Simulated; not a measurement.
All numbers below come from DFT PBE, scalar-relativistic, plane waves, PAW. All cells share a 420 eV cutoff and Γ-centred k meshes spaced at most about 0.3 Å⁻¹ (about 0.25 or finer for metals, 2π included). No spin polarisation in the final relaxations.

All energies are static (0 K, no zero-point motion).

Two forms of Si2Cl were relaxed alike.

A.

```
Si Cl
1.0
    -2.62596    2.62596    2.45178
     2.62596   -2.62596    2.45178
     2.62596    2.62596   -2.45178
Si Cl
2 1
Cartesian
  0.0000 2.6260 1.2259
  2.6260 0.0000 1.2259
  0.0000 0.0000 0.0000
```

B.

```
Si Cl
1.0
     0.00000    3.78566    3.78566
     3.78566    0.00000    3.78566
     3.78566    3.78566    0.00000
Si Cl
4 2
Cartesian
  0.9464 0.9464 0.9464
  0.9464 2.8392 2.8392
  2.8392 2.8392 0.9464
  2.8392 0.9464 2.8392
  3.7857 3.7857 3.7857
  5.6785 5.6785 5.6785
```

Problem. Which is lower in energy, and by how much?

Solution. B is lower, by 0.34 eV/atom. A has space group I4/mmm (No. 139), 22.5 Å³/atom and no gap on its mesh; B has space group Fd-3m (No. 227), 18.1 Å³/atom and no gap. Counting Cl atoms around Si (those within 1.25 times the shortest such distance or 1.15 times the sum of covalent radii, 1.27 where that leaves under three; the shortest distance is added where it exceeds 1.18 times the sum of covalent radii), A has Si 4 from 2.9 Å and B has Si 6 from 3.1 Å. A holds Si–Si chains (shortest 2.45 Å); in B the shortest Si–Si distance is 2.68 Å, near bonding range too. The denser one is the lower, and pressure would at first widen the difference. Even the lower one lies +0.53 eV/atom against the reference forms of the elements (uncorrected), so neither is stable at this level. In A, Si has 2 Si at 2.45 Å and 4 Cl at 2.90 Å; around Cl lie 8 Si at 2.90 Å. In B, Si has 6 Si at 2.68 Å and 6 Cl at 3.14 Å; Cl is surrounded by 12 Si at 3.14 Å and 4 Cl at 3.28 Å (long against covalent radii, as for large ions). Both come from invented guesses. A third cell relaxed alike, in I4/mmm, lies 0.45 eV/atom below the lower of the two.

In I4/mmm an odd number of electrons in the primitive cell allows no gap without spin; a larger cell or a magnetic state could open one. A magnetic state wasn't ruled out in cells without spin, among them I4/mmm, Fd-3m. Cells relaxed within their symmetry can be saddle points.

Run times: 3 of the runs behind this (PBE cell relaxation; inputs of 3 to 6 atoms) took 53 s to 5.5 min of wall time each, on one thread of Intel Xeon at 2.5 GHz (Skylake/Cascade Lake). Launch command: `dft run input.yaml --threads 1 --pin off --max-ram 2560MiB --backend cpu --events-out ev --progress --plain --runs-dir out`. The hosts were shared, so the times are rough. The program was a development build.
